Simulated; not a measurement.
Structures of NaH$_{2}$Pd$_{3}$: which is lowest?

Plane-wave DFT with scalar-relativistic PAW potentials, cutoff 420 eV, Γ-centred meshes chosen by cell and gap, Gaussian smearing with energies taken to zero width. Every cell was relaxed (cell and atoms) in a run of its own, within the symmetry of its start. Functional: PBE.

Relaxed structures (starts from databases or built by putting these elements on another compound's sites):
A. P6_3/mmc, 12 atoms in the computed cell, a = 2.999 Å, c = 19.009 Å; sites (symmetry × multiplicity) Na -6m2 × 2, H 3m. × 4, Pd -3m. × 2 + 3m. × 4; start: built
B. P6/mmm, 6 atoms in the computed cell, a = 5.498 Å, c = 2.768 Å; sites (symmetry × multiplicity) Na 6/mmm × 1, H -6m2 × 2, Pd mmm × 3; start: built

Question: Rank them by energy. Could pressure change the order?

Answer:
| structure | group | E − E(lowest) (meV/atom) | V (Å³/atom) | gap on mesh (eV) |
| --- | --- | --- | --- | --- |
| B | P6/mmm | 0.0 | 12.08 | 0.00 |
| A | P6_3/mmc | 10.3 | 12.34 | 0.00 |

B is lowest, 10 meV/atom under A. The lowest is also the densest of these, so pressure wouldn't bring one of the others in at first order. Other structures may lie lower than all of these, and vibrations aren't counted.

Time and hardware: of two timed runs behind this (PBE cell relaxation; inputs of 6 to 12 atoms), the shorter took 95 s of wall time and the longer 4.5 min, on one thread of Arm Neoverse V1 or Arm Neoverse V2. The hosts were shared with other jobs. The program was a development build.
